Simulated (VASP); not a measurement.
## VASP 6.6.1 run: RbCl

INCAR

```
ENCUT = 600
LWAVE = .FALSE.
NSW = 40
NBANDS = 15
LCHARG = .FALSE.
LASPH = .TRUE.
PREC = Accurate
EDIFFG = -5E-3
SIGMA = 0.1
ISIF = 3
LREAL = .FALSE.
EDIFF = 1E-7
NELM = 55
ISMEAR = -5
IBRION = 2
GGA = PS
```

KPOINTS

```
KPOINTS created by Atomic Simulation Environment
0
Gamma
6 6 6
0 0 0
```

POSCAR

```
Rb Cl
 1.0000000000000000
     0.0000000000000000    3.3481350697271832    3.3481350697271832
     3.3481350697271832    0.0000000000000000    3.3481350697271832
     3.3481350697271832    3.3481350697271832    0.0000000000000000
 Rb  Cl
   1   1
Cartesian
  0.0000000000000000  0.0000000000000000 -0.0000000000000000
  3.3481350697271832  3.3481350697271832  3.3481350697271832
```

The recommended PBE PAW datasets give the neutral cell 16 valence electrons.

Command

```
mpirun -np 1 vasp_std
```

OSZICAR

```
N       E                     dE             d eps       ncg     rms          rms(c)
DAV:   1     0.890229124288E+02    0.89023E+02   -0.73053E+03   480   0.104E+03
DAV:   2    -0.823849365676E+00   -0.89847E+02   -0.82297E+02   697   0.179E+02
DAV:   3    -0.700552403065E+01   -0.61817E+01   -0.61556E+01   655   0.475E+01
DAV:   4    -0.720309275242E+01   -0.19757E+00   -0.19754E+00   719   0.789E+00
DAV:   5    -0.720469752135E+01   -0.16048E-02   -0.16048E-02   656   0.724E-01    0.277E+00
DAV:   6    -0.688626629331E+01    0.31843E+00   -0.43762E-01   599   0.322E+00    0.204E+00
DAV:   7    -0.686512408037E+01    0.21142E-01   -0.97096E-02   627   0.166E+00    0.124E+00
DAV:   8    -0.687797917595E+01   -0.12855E-01   -0.16810E-02   580   0.795E-01    0.181E-01
DAV:   9    -0.687912925621E+01   -0.11501E-02   -0.17174E-03   634   0.211E-01    0.885E-02
DAV:  10    -0.687974723539E+01   -0.61798E-03   -0.56780E-04   494   0.140E-01    0.165E-02
...
   3 F= -.68947096E+01 E0= -.68947096E+01  d E =-.149281E-01
       N       E                     dE             d eps       ncg     rms          rms(c)
DAV:   1    -0.689520208819E+01   -0.49256E-03   -0.86349E-03   564   0.581E-01    0.120E-01
DAV:   2    -0.689480267364E+01    0.39941E-03   -0.78782E-04   566   0.166E-01    0.451E-02
DAV:   3    -0.689472044719E+01    0.82226E-04   -0.21512E-04   664   0.841E-02    0.213E-02
DAV:   4    -0.689472232288E+01   -0.18757E-05   -0.22343E-05   768   0.217E-02    0.875E-03
DAV:   5    -0.689472447473E+01   -0.21518E-05   -0.23091E-06   832   0.828E-03    0.339E-03
DAV:   6    -0.689472509921E+01   -0.62448E-06   -0.19915E-07   529   0.337E-03    0.104E-03
DAV:   7    -0.689472513505E+01   -0.35832E-07   -0.88738E-09   289   0.671E-04
   4 F= -.68947251E+01 E0= -.68947251E+01  d E =-.149437E-01
```

From OUTCAR

```
k-points           NKPTS =     16   k-points in BZ     NKDIM =     16   number of bands    NBANDS=     15

   NELECT =      16.0000    total number of electrons

   dimension x,y,z NGX =    40 NGY =   40 NGZ =   40
   dimension x,y,z NGXF=    80 NGYF=   80 NGZF=   80

  energy-cutoff  :      600.00
  volume of cell :       70.22
      direct lattice vectors                 reciprocal lattice vectors
    -0.000000000  3.274565454  3.274565454    -0.152692016  0.152692016  0.152692016
     3.274565454  0.000000000  3.274565454     0.152692016 -0.152692016  0.152692016
     3.274565454  3.274565454  0.000000000     0.152692016  0.152692016 -0.152692016

 k-points in reciprocal lattice and weights: KPOINTS created by Atomic Simulation Env
   0.00000000  0.00000000  0.00000000       0.005
   0.16666667  0.00000000  0.00000000       0.037
   0.33333333  0.00000000  0.00000000       0.037
   0.50000000  0.00000000  0.00000000       0.019
   0.16666667  0.16666667  0.00000000       0.028
   0.33333333  0.16666667  0.00000000       0.111
   0.50000000  0.16666667  0.00000000       0.111
  -0.33333333  0.16666667  0.00000000       0.111
   ...

 E-fermi :  -1.8014

 k-point     1 :       0.0000    0.0000    0.0000
  band No.  band energies     occupation
      1     -25.7382      2.00000
      2     -13.8786      2.00000
      3      -9.7981      2.00000
      4      -9.7981      2.00000
      5      -9.7981      2.00000
      6      -1.8964      2.00000
      7      -1.8964      2.00000
      8      -1.8964      2.00000
      9       2.9897      0.00000
     10       6.0164      0.00000
     11       6.0164      0.00000
     12       6.0164      0.00000
     13       7.0070      0.00000
     14       7.0070      0.00000
     15      10.0590      0.00000

 k-point     2 :       0.1667    0.0000    0.0000
  band No.  band energies     occupation
      1     -25.7338      2.00000
      2     -13.8960      2.00000
      3      -9.8014      2.00000
      4      -9.8014      2.00000
      5      -9.7903      2.00000
      6      -2.1698      2.00000
      7      -1.9923      2.00000
      8      -1.9923      2.00000
      9       3.6278      0.00000
     10       5.8339      0.00000
     11       6.3690      0.00000
     12       6.3690      0.00000
     13       7.4276      0.00000
     14       7.4276      0.00000
     15      11.1518      0.00000

 k-point     3 :       0.3333    0.0000    0.0000
  band No.  band energies     occupation
      1     -25.7249      2.00000
      2     -13.9303      2.00000
      3      -9.8078      2.00000
      4      -9.8078      2.00000
      5      -9.7751      2.00000
      6      -2.6173      2.00000
      7      -2.1728      2.00000
      8      -2.1728      2.00000
      9       4.9808      0.00000
     10       5.8306      0.00000
     11       7.3443      0.00000
     12       7.3443      0.00000
     13       8.4894      0.00000
     14       8.4894      0.00000
     15      10.9846      0.00000

 ...

  Total        0.0004888      0.0004888      0.0004888     -0.0000000      0.0000000      0.0000000
  in kB        0.0111526      0.0111526      0.0111526     -0.0000000      0.0000000      0.0000000
  external PRESSURE =       0.0111526 kB  Pullay stress =       0.0000000 kB

 POSITION                                       TOTAL-FORCE (eV/Angst)
 -----------------------------------------------------------------------------------
      6.54913      6.54913      6.54913         0.000000      0.000000     -0.000000
      3.27457      3.27457      3.27457        -0.000000     -0.000000      0.000000
 -----------------------------------------------------------------------------------
    total drift:                                0.000000     -0.000000      0.000000

  FREE ENERGIE OF THE ION-ELECTRON SYSTEM (eV)
  ---------------------------------------------------
  free  energy   TOTEN  =        -6.8947251350 eV

  energy  without entropy=       -6.8947251350  energy(sigma->0) =       -6.89472514
```

```csv
ionic step,ΔE (meV/atom),volume (Å³),largest force (eV/Å),pressure (GPa),electronic steps
1,0.0,75.07,0.000,-0.93,14
2,-5.3,72.73,0.000,-0.53,10
3,-7.5,70.38,0.000,-0.03,10
4,-7.5,70.22,0.000,0.00,7
```

It converged. Results: relaxed cell vector lengths 4.631, 4.631, 4.631 Å; relaxed cell volume 70.22 Å³.

On sound settings the PBEsol relaxation ends at 70.22 Å³.

The run took about 97 s on one core of a shared host (Intel Xeon Platinum 8488C) and held 0.25 GiB at most.
